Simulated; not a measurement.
**K₃TmBi: a bulk modulus from differences**

It was reached by relaxing an invented guess, and it needn't be the stable form of this composition.

Method: DFT PBE, scalar-relativistic, plane waves, PAW, and for the lanthanide a 4f-in-core norm-conserving potential. The final run on the 5-atom cell used 690 eV, a Γ-centred 6×6×6 mesh, 0.10 eV smearing and no spin polarisation.

Space group P4/mmm (No. 123). a = 6.974 Å, b = 6.974 Å, c = 5.948 Å, α = 90.00°, β = 90.00°, γ = 90.00°
```csv
atom,site,symmetry,x,y,z
K,1a,4/mmm,0.0000,0.0000,0.0000
K,2e,mmm.,0.5000,0.0000,0.5000
Tm,1c,4/mmm,0.5000,0.5000,0.0000
Bi,1d,4/mmm,0.5000,0.5000,0.5000
```

The cell was set to several volumes, with shape and atoms relaxed at each where symmetry leaves them free. Pressure is positive in compression, and energies count from the lowest row. No row has a gap on its mesh.

| row | V (Å³/atom) | P (GPa) | ΔE (meV/atom) |
| --- | --- | --- | --- |
| 1 | 50.916 | 1.63 | 30.8 |
| 2 | 52.652 | 1.09 | 16.3 |
| 3 | 54.387 | ? | ? |
| 4 | 56.123 | 0.31 | 1.6 |
| 5 | 57.859 | 0.00 | 0.0 |
| 6 | 59.595 | -0.26 | 1.4 |
| 7 | 61.330 | -0.47 | 5.3 |
| 8 | 63.645 | -0.70 | 13.8 |

Problem. Find B = −V·ΔP/ΔV from rows 4 and 6 and from rows 1 and 2, and from the two its slope B′ and its value B0 at zero pressure.

Solution. Rows 4 and 6 give −(56.123 + 59.595)/2 × (-0.26 − (0.31))/(59.595 − 56.123) = 9.5 GPa at a mean pressure of 0.02 GPa. Rows 1 and 2 give −(50.916 + 52.652)/2 × (1.09 − (1.63))/(52.652 − 50.916) = 16.1 GPa at a mean pressure of 1.36 GPa. So B′ = (16.1 − 9.5)/(1.36 − (0.02)) = 4.93 and B0 = 9.5 − 4.93 × (0.02) = 9.4 GPa. A third-order Birch–Murnaghan fit to all the energies gives B0 = 9.2 GPa and B′ = 4.8.

Problem. Estimate the pressure and energy of row 3.

Solution. From row 5, V0 = 57.859 × (1 + (0.00)/9.4) = 57.859 Å³/atom. Murnaghan's form P = (B0/B′)·[(V0/V)^B′ − 1] gives (9.4/4.93) × [(57.859/54.387)^4.93 − 1] = 0.68 GPa; the computed pressure is 0.67 GPa, so the estimate is off by +0.01 GPa. The work of compression from row 4, with the mean of the two pressures, gives ΔE = 1.6 + (0.68 + 0.31)/2 × (56.123 − 54.387)/160.2 × 1000 = 7.0 meV/atom (1 eV/Å³ = 160.2 GPa); the computed value is 6.8 meV/atom.

The end has P4mm (No. 99) at a tolerance of 0.01 Å; the cell shown is made exact in the group found at 0.05 Å. Spin–orbit coupling, which can matter for Bi, is left out. All volumes keep the k mesh of the relaxed cell. Symmetry constrained the relaxation, so the result can be a saddle point.

The lanthanide is trivalent by construction, without f bands, f moments or other valences.

Wall time of the runs with 5 atoms in the input, where recorded: PBE fixed-volume relaxation (7 runs), 3.3 to 5.4 min each; PBE cell relaxation (2 runs), 2.5 to 7.5 min each. They ran on one thread of Arm Neoverse V1. Launch command: `dft run input.yaml --threads 1 --pin off --max-ram 2816MiB --backend cpu --events-out ev --progress --plain --runs-dir out`. The times give a sense of scale, and aren't a controlled comparison. The hosts were shared, and the program was a development build.
